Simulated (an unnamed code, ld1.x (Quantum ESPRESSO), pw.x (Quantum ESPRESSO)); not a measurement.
**Equation-of-state test of one ultrasoft potential (V (Z = 23))**

| Quantity | Value |
| --- | --- |
| Element | vanadium |
| Generator | ld1.x (Quantum ESPRESSO) 7.5 |
| Type | ultrasoft |
| Functional | PBE |
| Relativity | scalar-relativistic |
| Frozen core | [Ne] |
| Valence charge | 13 |
| Reference configuration | 3s2 3p6 3d3 4s2 4p0 |
| Partial waves | 3s (bound): rcut 1.45, rcutus 1.80 bohr; 4s (bound): rcut 1.45, rcutus 1.80 bohr; 3p (bound): rcut 1.80, rcutus 2.30 bohr; 4p (bound, empty): rcut 1.80, rcutus 2.30 bohr; 3d (bound): rcut 1.55, rcutus 1.95 bohr; 3d channel at 1.8 Ry: rcut 1.55, rcutus 1.95 bohr; 4f channel at 0.05 Ry: rcut 1.40, rcutus 1.72 bohr; 4f channel at 2.6 Ry: rcut 1.40, rcutus 1.72 bohr |
| Local potential | all-electron potential smoothed inside 1.75 bohr (lloc = -2) |
| Core correction | Bessel-smoothed model core inside 1.25 bohr |
| Augmentation charge | PSQ, radius 1.50 bohr |

Atomic tests: cutoffs needed: 30 Ry and 45 Ry (the cutoffs (Ry, on a coarse ladder) from which the occupation-weighted sum of valence levels, in a spherical-Bessel basis at the reference potential, stays within 10 and 1 mRy of its value at 400 Ry); ghost test: no extra level below or beside the all-electron valence levels (s, p, d, f tested) (spherical-Bessel basis up to 400 Ry, 20 bohr box); configuration tests: test run stopped at test 6 of 7 (negative rho), 1 before it not solved.

Crystal test: bcc V in pw.x 7.5, no spin, 15³ k-points, Fermi–Dirac smearing 0.01 Ry, cutoffs 55/440 Ry. The lattice is a test structure that the element need not adopt, and mesh and smearing are coarse.

pw.x input:

```
&control
  calculation='scf', prefix='x', pseudo_dir='./', outdir='./tmp', tstress=.true., disk_io='none'
/
&system
  ibrav=0, nat=1, ntyp=1, ecutwfc=55, ecutrho=440, nbnd=14,
  occupations='smearing', smearing='fd', degauss=0.01
/
&electrons
  conv_thr=1e-09, mixing_beta=0.4, electron_maxstep=70
/
ATOMIC_SPECIES
V 1.0 V.UPF
CELL_PARAMETERS angstrom
  -1.49736575 1.49736575 1.49736575
  1.49736575 -1.49736575 1.49736575
  1.49736575 1.49736575 -1.49736575
ATOMIC_POSITIONS crystal
V 0.0000 0.0000 0.0000
K_POINTS automatic
15 15 15 0 0 0
```

```bash
pw.x < V.scf.in > V.scf.out
```

Problem. How does the run end?

Solution. It converges; the pressure is 4.70 GPa against 0.92 GPa from all-electron LAPW. This is a poor potential for the solid. Atomic configuration tests: test run stopped at test 6 of 7 (negative rho), 1 before it not solved. The log shows:

```
     scf convergence threshold =      1.0E-09
     Exchange-correlation= PBE
     number of k points=   120  Fermi-Dirac smearing, width (Ry)=  0.0100
     iteration #  1     ecut=    55.00 Ry     beta= 0.40
     total energy              =    -144.82723261 Ry
     estimated scf accuracy    <       0.13083095 Ry
     iteration #  2     ecut=    55.00 Ry     beta= 0.40
     total energy              =    -144.86163270 Ry
     estimated scf accuracy    <       0.01129018 Ry
     iteration #  3     ecut=    55.00 Ry     beta= 0.40
     total energy              =    -144.86390511 Ry
     estimated scf accuracy    <       0.00075659 Ry
     iteration #  4     ecut=    55.00 Ry     beta= 0.40
     total energy              =    -144.86411563 Ry
     estimated scf accuracy    <       0.00016422 Ry
     [... 2 iterations left out ...]
     iteration #  7     ecut=    55.00 Ry     beta= 0.40
     total energy              =    -144.86412543 Ry
     estimated scf accuracy    <          2.3E-09 Ry
     iteration #  8     ecut=    55.00 Ry     beta= 0.40
     total energy              =    -144.86412544 Ry
     estimated scf accuracy    <          7.3E-09 Ry
     iteration #  9     ecut=    55.00 Ry     beta= 0.40
     total energy              =    -144.86412544 Ry
     estimated scf accuracy    <          2.0E-09 Ry
     iteration # 10     ecut=    55.00 Ry     beta= 0.40
     the Fermi energy is    16.5680 ev
!    total energy              =    -144.86412544 Ry
     estimated scf accuracy    <          1.9E-12 Ry
     smearing contrib. (-TS)   =      -0.00741079 Ry
     The total energy is F=E-TS. E is the sum of the following terms:
     one-electron contribution =     -49.57835716 Ry
     hartree contribution      =      30.70723302 Ry
     xc contribution           =     -17.30803472 Ry
     ewald contribution        =    -108.67755581 Ry
     convergence has been achieved in  10 iterations
          total   stress  (Ry/bohr**3)                   (kbar)     P=       46.96
     Message from routine punch:
     Nothing written, as per user request (disk_io='none')
```

Timing: one of the runs behind this needed 2 s of wall time on one thread of Arm Neoverse V1. The machine was shared with other jobs, which can slow a run.
